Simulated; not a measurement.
# Te2Pd (Merenskyite): the cost of one run

Method: DFT PBE+D3(BJ), scalar-relativistic, plane waves, PAW.

The COD entry's cell or inner coordinates are ideal or old and differ from later refinements, so a difference from it is no clean test against experiment.

## (1) Starting point

It takes space group P-3m1 (No. 164, trigonal). The conventional cell has a = 4.048 Å, b = 4.048 Å, c = 5.053 Å, α = 90.00°, β = 90.00°, γ = 120.00°. Te (site symmetry 3m) has 3 Pd at 2.71 Å as nearest neighbours. Pd (site symmetry -3m) is surrounded by 6 Te at 2.71 Å.

Structure file:

```xyz
3
Lattice="4.0484 0.0000 0.0000 -2.0242 3.5060 0.0000 0.0000 0.0000 5.0529" Properties=species:S:1:pos:R:3 pbc="T T T"
Te    0.0000    2.3373    1.3757
Te    2.0242    1.1687    3.6772
Pd    0.0000    0.0000    0.0000
```

This cell was relaxed beforehand with the same method: volume 23.91 Å³/atom, gap on the mesh none (metal).

## (2) Phonons and their coupling to the electrons

File input.yaml:

```yaml
crystal:
  lattice:
    - [4.0483611469, 0.0, 0.0]
    - [-2.0241805734, 3.5059835969, 0.0]
    - [0.0, 0.0, 5.0529297191]
  atoms:
    - { symbol: Te, position: [0.3333333333, 0.6666666667, 0.2722575672] }
    - { symbol: Te, position: [0.6666666667, 0.3333333333, 0.7277424328] }
    - { symbol: Pd, position: [0.0, 0.0, 0.0] }
basis:
  ecutwfc: 420
kpoints:
  mp_grid: { grid: [12, 12, 8] }
hamiltonian:
  xc: pbe
  dispersion: d3bj
scf:
  occupations: { method: fermi_dirac, width: 0.15 }
output:
  eigenvalues: true
phonons:
  method: dfpt
  eigenvectors: true
  qmesh: [3, 3, 2]
  temperatures: { t_max: 1000, t_step: 100 }
  qpath:
    path:
      - [[0.0, 0.0, 0.0], [0.5, 0.0, 0.0], [0.33333333, 0.33333333, 0.0], [0.0, 0.0, 0.0], [0.0, 0.0, 0.5], [0.5, 0.0, 0.5], [0.33333333, 0.33333333, 0.5], [0.0, 0.0, 0.5]]
      - [[0.5, 0.0, 0.5], [0.5, 0.0, 0.0]]
      - [[0.33333333, 0.33333333, 0.5], [0.33333333, 0.33333333, 0.0]]
    npoints: 8
  electrical_resistivity: { temperatures: [100, 200, 300, 500] }
  superconductivity: {}
```

Launch:

```bash
$ dft run input.yaml --threads 4 --pin off --max-ram 10240MiB --backend cpu --events-out ev --progress --plain --runs-dir out
```

**Question.** How long does this run take on 4 threads of Arm Neoverse V1, shared host, and how much memory does it need?

About 26 min, with a peak of 3.8 GiB.
